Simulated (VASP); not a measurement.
Runs of VASP 6.6.1 on SiGe. Symmetry: R-3m, No. 166, trigonal system. The conventional cell has a = 3.921 Å, b = 3.921 Å, c = 19.207 Å, α = 90.00°, β = 90.00°, γ = 120.00°. Ge (site symmetry 3m) has 1 Si at 2.40 Å and 3 Ge at 2.40 Å as nearest neighbours. Si (site symmetry 3m) is surrounded by 1 Ge at 2.40 Å and 3 Si at 2.40 Å. The cell comes from a database or a generator and needn't be the stable form of this composition.

```tsv
task	level	potentials or basis	cell	k mesh	cutoff (eV)	gap on the mesh (eV)	pressure (GPa)	relaxed volume (Å³/atom)
single point	PBEsol	VASP PAW PBE potentials, release 64 (Ge_d, Si)	as given	12 × 12 × 12	520	0.44	0.2	-
relaxation of cell and atoms	PBE	VASP PAW PBE potentials, release 64 (Ge_d, Si)	relaxed	12 × 12 × 12	600	0.39	0.0	21.98
relaxation of cell and atoms	PBE+D3(BJ)	VASP PAW PBE potentials, release 64 (Ge_d, Si)	relaxed	12 × 12 × 12	600	0.41	0.0	21.36
relaxation of cell and atoms	LDA	VASP PAW LDA potentials, release 64 (Ge_d, Si)	relaxed	12 × 12 × 12	600	0.31	0.0	(b)
relaxation of cell and atoms	PBEsol	VASP PAW PBE potentials, release 64 (Ge_d, Si)	relaxed	6 × 6 × 4	600	0.45	0.0	21.31
relaxation of cell and atoms	PBEsol	VASP PAW PBE potentials, release 64 (Ge_d, Si)	relaxed	12 × 12 × 12	600	0.33	0.0	21.32
relaxation of cell and atoms	PBEsol	VASP PAW PBE potentials, release 64 (Ge, Si)	relaxed	12 × 12 × 12	580	0.32	0.0	(a)
```

Alike in all rows: no spin polarisation; smearing gaussian 0.02 eV.

**Question.** Estimate the missing entries.

**Answer.** (a) 21.50; (b) 20.87.

Caveats: the PAW data sets were made with another functional, which shifts forces and pressure a little (some runs).

A k mesh can miss the band edges, and the runs leave out spin-orbit coupling on Ge.

Not every run made on this cell is shown here.

Wall time of the runs with 4 atoms in the input: PBEsol single point, 4.9 min; PBEsol cell relaxation (3 runs), 4.2 to 17 min each; LDA cell relaxation, 16 min; PBE+D3(BJ) cell relaxation, 18 min; PBE cell relaxation, 25 min. They ran on one MPI rank of Intel Xeon Platinum 8488C (Sapphire Rapids). Launch command: `mpirun -np 1 vasp_std > vasp.out`. The times give a sense of scale, and aren't a controlled comparison. The hosts were shared with other jobs.
